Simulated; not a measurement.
# Mg2Si: response at fixed volumes

The task, for Mg2Si: find the volume at zero pressure and compute its response at set volumes.

Program: an electronic-structure code. Level of theory: DFT LDA, scalar-relativistic, plane waves, PAW. These are calculated values, not measurements.

## (1) The structure to begin with

It takes space group Fm-3m (No. 225, cubic). The conventional cell has a = 5.967 Å, b = 5.967 Å, c = 5.967 Å, α = 90.00°, β = 90.00°, γ = 90.00°. Si (site symmetry m-3m) is surrounded by 8 Mg at 2.58 Å. Mg (site symmetry -43m) has 4 Si at 2.58 Å as nearest neighbours.

Structure file:

```xyz
3
Lattice="0.0000 2.9837 2.9837 2.9837 0.0000 2.9837 2.9837 2.9837 0.0000" Properties=species:S:1:pos:R:3 pbc="T T T"
Si    0.0000    0.0000    0.0000
Mg    1.4919    1.4919    1.4919
Mg    4.4756    4.4756    4.4756
```


This is a trial structure, the antifluorite prototype, and another one may lie lower.

## (2) Coarse point 1 of the search for the rest volume

Input file input.yaml:

```yaml
crystal:
  lattice:
    - [0.0, 2.9837461912, 2.9837461912]
    - [2.9837461912, 0.0, 2.9837461912]
    - [2.9837461912, 2.9837461912, 0.0]
  atoms:
    - { symbol: Si, position: [0.0, 0.0, 0.0] }
    - { symbol: Mg, position: [0.25, 0.25, 0.25] }
    - { symbol: Mg, position: [0.75, 0.75, 0.75] }
basis:
  ecutwfc: 420
kpoints:
  mp_grid: { grid: [6, 6, 6] }
hamiltonian:
  xc: lda
scf:
  occupations: { method: gaussian, width: 0.05 }
output:
  forces: true
  stress: true
  eigenvalues: true
```

Started as:

```sh
$ dft run input.yaml --threads 1 --pin off --max-ram 1228MiB --backend cpu --events-out ev --progress --plain --runs-dir out
```

The log of the run, cut to the lines that bear on the results:

```text
[...]
SCF converged after 6 iterations
Free energy (F): -4412.094869 eV
[...]
E sigma→0 (E₀):  -4412.094680 eV
Entropy (-TS):   -0.000378 eV (-0.126 meV/atom)
Fermi energy:    7.381580 eV
[...]
--- Forces (eV/Å), atoms counted from 1 ---
  atom   1  Si    -0.00000000     0.00000000    -0.00000000
  atom   2  Mg    -0.00000000    -0.00000000    -0.00000000
  atom   3  Mg     0.00000000    -0.00000000     0.00000000
[...]
--- Stress (GPa, compression-positive) ---
       11.203482      -0.000000       0.000000
       -0.000000      11.203482       0.000000
       -0.000000      -0.000000      11.203482
  P = ⅓ Tr σ = 11.2035 GPa (112.035 kbar)
--- Band table (eV; the first three rows and the last of 16) ---
  k-point 0: bands = ["-67.4891", "-67.4808", "-34.9301", "-34.9301", "-34.9301", "-34.8997", "-34.8997", "-34.8997", "-2.5632", "7.4243", "7.4243", "7.4243", "10.2030", "10.2030", "10.2030", "10.3198"]
[...]
```

Wall time 1.6 s (1 thread of an Arm CPU, shared host); peak memory 0.28 GiB.

## (3) Coarse point 2 of the search for the rest volume

input.yaml: that of step 2 with these lines changed.

```diff
@@ -2,5 +2,5 @@
   lattice:
-    - [0.0, 2.9837461912, 2.9837461912]
-    - [2.9837461912, 0.0, 2.9837461912]
-    - [2.9837461912, 2.9837461912, 0.0]
+    - [0.0, 3.0738540913, 3.0738540913]
+    - [3.0738540913, 0.0, 3.0738540913]
+    - [3.0738540913, 3.0738540913, 0.0]
   atoms:
```

Started as:

```sh
$ dft run input.yaml --threads 1 --pin off --max-ram 1228MiB --backend cpu --events-out ev --progress --plain --runs-dir out
```

The log of the run, cut to the lines that bear on the results:

```text
[...]
SCF converged after 6 iterations
Free energy (F): -4412.314989 eV
[...]
E sigma→0 (E₀):  -4412.314648 eV
Entropy (-TS):   -0.000683 eV (-0.228 meV/atom)
Fermi energy:    6.597523 eV
[...]
--- Forces (eV/Å), atoms counted from 1 ---
  atom   1  Si    -0.00000000     0.00000000     0.00000000
  atom   2  Mg    -0.00000000    -0.00000000     0.00000000
  atom   3  Mg    -0.00000000     0.00000000     0.00000000
[...]
--- Stress (GPa, compression-positive) ---
        3.546278       0.000000      -0.000000
        0.000000       3.546278       0.000000
       -0.000000       0.000000       3.546278
  P = ⅓ Tr σ = 3.5463 GPa (35.463 kbar)
--- Band table (eV; the first three rows and the last of 16) ---
  k-point 0: bands = ["-68.5063", "-68.5009", "-35.9427", "-35.9427", "-35.9427", "-35.9209", "-35.9209", "-35.9209", "-2.9840", "6.5790", "6.5790", "6.5790", "8.9012", "9.2189", "9.2190", "9.2190"]
[...]
```

Run time: 1.6 s. Hardware: 1 thread of an Arm CPU, shared host; peak memory 0.29 GiB.

## (4) Coarse point 3 of the search for the rest volume

input.yaml: that of step 3 with these lines changed.

```diff
@@ -2,5 +2,5 @@
   lattice:
-    - [0.0, 3.0738540913, 3.0738540913]
-    - [3.0738540913, 0.0, 3.0738540913]
-    - [3.0738540913, 3.0738540913, 0.0]
+    - [0.0, 3.13362128, 3.13362128]
+    - [3.13362128, 0.0, 3.13362128]
+    - [3.13362128, 3.13362128, 0.0]
   atoms:
```

Started as:

```sh
$ dft run input.yaml --threads 1 --pin off --max-ram 1228MiB --backend cpu --events-out ev --progress --plain --runs-dir out
```

The log of the run, cut to the lines that bear on the results:

```text
[...]
SCF converged after 7 iterations
Free energy (F): -4412.348955 eV
[...]
E sigma→0 (E₀):  -4412.348836 eV
Entropy (-TS):   -0.000239 eV (-0.080 meV/atom)
Fermi energy:    6.119872 eV
[...]
--- Forces (eV/Å), atoms counted from 1 ---
  atom   1  Si    -0.00000000     0.00000000     0.00000000
  atom   2  Mg    -0.00000000    -0.00000000     0.00000000
  atom   3  Mg    -0.00000000    -0.00000000    -0.00000000
[...]
--- Stress (GPa, compression-positive) ---
       -0.222786      -0.000000       0.000000
       -0.000000      -0.222786      -0.000000
        0.000000       0.000000      -0.222786
  P = ⅓ Tr σ = -0.2228 GPa (-2.228 kbar)
--- Band table (eV; the first three rows and the last of 16) ---
  k-point 0: bands = ["-69.1384", "-69.1344", "-36.5722", "-36.5722", "-36.5722", "-36.5549", "-36.5549", "-36.5549", "-3.2356", "6.0654", "6.0654", "6.0654", "8.0307", "8.6223", "8.6223", "8.6223"]
[...]
```

Run time: 2 s. Hardware: 1 thread of an Arm CPU, shared host; peak memory 0.29 GiB.

Symmetry fixes shape and atoms, so only the volume is sought, on a coarse mesh:

```
try  volume (Å³/atom)  pressure (GPa)
  1            17.709           11.20
  2            19.362            3.55
  3            20.514           -0.22
```

## (5) Single point at 1.058 V0

Input file input.yaml:

```yaml
crystal:
  lattice:
    - [0.0, 3.1931, 3.1931]
    - [3.1931, 0.0, 3.1931]
    - [3.1931, 3.1931, 0.0]
  atoms:
    - { symbol: Si, position: [0.0, 0.0, 0.0] }
    - { symbol: Mg, position: [0.25, 0.25, 0.25] }
    - { symbol: Mg, position: [0.75, 0.75, 0.75] }
basis:
  ecutwfc: 420
kpoints:
  mp_grid: { grid: [12, 12, 12] }
hamiltonian:
  xc: lda
scf:
  occupations: { method: fermi_dirac, width: 0.15 }
output:
  forces: true
  stress: true
  eigenvalues: true
```

Started as:

```sh
$ dft run input.yaml --threads 1 --pin off --max-ram 1228MiB --backend cpu --events-out ev --progress --plain --runs-dir out
```

The log of the run, cut to the lines that bear on the results:

```text
Warning: RAYON_NUM_THREADS=1 ignored (pool sized by the plan → 1); use --threads N
[...]
Pseudopotentials: kind: paw
Pseudopotential: Si, paw, valence charge 4, recommended cutoff 420 eV (normal), Si.paw
Pseudopotential: Mg, paw, valence charge 10, recommended cutoff 420 eV (normal), Mg.paw
Functional definition: SPW92
[...]
Crystal: 3 atoms, lattice volume = 65.113 Å³
Basis set: ecut = 420 eV, 1243 PW (Γ)
Bands: 16, of which v1, the nominal top of the filled ones, is band 12 counted from 1 (11 counted from 0)
Symmetry: 48 space group operations
Space group: Fm-3m (ITA 225), of the structure as read, at distance tolerance 4.0e-5 Å
k-points: 72 of 1728
[...]
SCF iter   1: F=—  HF=-4412.361064 eV  |F-HF|=—  |Δ(HF+E_count)|=         —  Δρ=7.66e-3  dr2=5.07e-2  ethr=1.77e-3  ⟨swp⟩=5.1  Hψ=5618  notcnv=0
[...]
SCF iter   7: F=-4412.340487 eV  HF=-4412.340487 eV  |F-HF|=5.24e-9  |Δ(HF+E_count)|=   1.34e-7  Δρ=3.99e-6  dr2=1.55e-8  ethr=4.17e-10  ⟨swp⟩=5.5  Hψ=4734  notcnv=0
[...]
SCF converged after 7 iterations
Free energy (F): -4412.340487 eV
[...]
E sigma→0 (E₀):  -4412.330272 eV
Entropy (-TS):   -0.020429 eV (-6.810 meV/atom)
Fermi energy:    5.706634 eV
[...]
--- Forces (eV/Å), atoms counted from 1 ---
  atom   1  Si    -0.00000000     0.00000000     0.00000000
  atom   2  Mg    -0.00000000     0.00000000    -0.00000000
  atom   3  Mg    -0.00000000     0.00000000    -0.00000000
[...]
--- Stress (GPa, compression-positive) ---
       -3.111883       0.000000       0.000000
       -0.000000      -3.111883       0.000000
        0.000000       0.000000      -3.111883
  P = ⅓ Tr σ = -3.1119 GPa (-31.119 kbar)
--- Band table (eV; the first three rows and the last of 72) ---
  k-point 0: bands = ["-69.7219", "-69.7188", "-37.1537", "-37.1537", "-37.1537", "-37.1398", "-37.1398", "-37.1398", "-3.4854", "5.5649", "5.5649", "5.5649", "7.1997", "8.0637", "8.0637", "8.0637"]
[...]
```

Wall time 6.4 s (1 thread of an Arm CPU, shared host); peak memory 0.35 GiB.

## (6) Phonons at Γ at 1.058 V0

input.yaml: that of step 5 with these lines changed.

```diff
@@ -18,4 +18,5 @@
 output:
-  forces: true
-  stress: true
   eigenvalues: true
+phonons:
+  method: dfpt
+  eigenvectors: true
```

Started as:

```sh
$ dft run input.yaml --threads 1 --pin off --max-ram 1228MiB --backend cpu --events-out ev --progress --plain --runs-dir out
```

The log of the run, cut to the lines that bear on the results:

```text
Warning: RAYON_NUM_THREADS=1 ignored (pool sized by the plan → 1); use --threads N
zone centre: on kpoints.mp_grid the ground state, and the responses unless they are solved on pairs of k-points, stand on 163 of the mesh's 1728 k-points, reduced under 8 symmetry operations, with k and −k counted as one. Each operation leaves every solved displacement unchanged or reverses it
[...]
[... 4 set-up lines as earlier in the session ...]
[...]
Crystal: 3 atoms, lattice volume = 65.113 Å³
Basis set: ecut = 420 eV, 1243 PW (Γ), exchange–correlation on 64×64×64 points (8 copies of the dense FFT grid, shifted against one another)
Bands: 16, of which v1, the nominal top of the filled ones, is band 12 counted from 1 (11 counted from 0)
[...]
SCF converged after 9 iterations
Free energy (F): -4412.340487 eV
[...]
E sigma→0 (E₀):  -4412.330274 eV
Entropy (-TS):   -0.020427 eV (-6.809 meV/atom)
Fermi energy:    5.706604 eV
[...]
--- Band table (eV; the first three rows and the last of 163) ---
  k-point 0: bands = ["-69.7220", "-69.7190", "-37.1538", "-37.1538", "-37.1538", "-37.1399", "-37.1399", "-37.1399", "-3.4855", "5.5649", "5.5649", "5.5649", "7.1996", "8.0637", "8.0637", "8.0637"]
[...]
--- Phonons (Γ-DFPT): 2 representative perturbations + reference, on 163 of 1728 k-points (Σ response iterations 6) ---
  k mesh reduced under 8 symmetry operations, with k and −k counted as one. Each operation leaves every solved displacement unchanged or reverses it
  ASR residual: 6.623e-5 → 0.000e0 eV/Å²; symmetrization residual: 8.172e-6 eV/Å²
  ASR residual per site (eV/Å²): 2.59e-6 6.62e-5 6.62e-5
  Γ frequencies (cm⁻¹): 0.00 0.00 0.00 239.28 239.28 239.28 256.16 256.16 256.16
  non-analytic LO–TO correction: not included (Born effective charges unavailable; polar crystals: no LO–TO splitting at Γ)
```

It took 78 s on 1 thread of an Arm CPU, shared host; peak memory 0.7 GiB.

Optical levels at the zone centre, without the three acoustic modes (i: imaginary):

```
cm⁻¹   meV  modes
 239  29.7      3
 256  31.8      3
```

Displacements in the lowest optical mode (239 cm⁻¹), eigenvector over the root of the mass, scaled so that the longest move is 1. It is one member of a degenerate level, so its direction within the level is arbitrary.

```
atom      x     y      z
 Si1   0.00  0.00   0.00
 Mg2  -0.45  0.00   0.89
 Mg3   0.45  0.00  -0.89
```

Displacements in the highest mode (256 cm⁻¹), eigenvector over the root of the mass, scaled so that the longest move is 1. It is one member of a degenerate level, so its direction within the level is arbitrary.

```
atom     x      y      z
 Si1  0.00   0.45   0.89
 Mg2  0.00  -0.26  -0.52
 Mg3  0.00  -0.26  -0.52
```

## (7) Results

| quantity | value |
| --- | --- |
| reference volume V0, last point of the coarse search | 20.51 Å³/atom at -0.2 GPa |
| pressure, gap at 1.058 V0 | -3.1 GPa, 0.20 eV |
| optical modes at Γ (without the LO field) at 1.058 V0 | 239 to 256 cm⁻¹ |

What this shows: All optical modes at Γ at 1.058 V0 are real, so no distortion that keeps the cell lowers the energy to second order; that says nothing of other wave vectors. These are transverse frequencies: in a polar insulator the field of longitudinal modes, left out here, lifts some of them. 
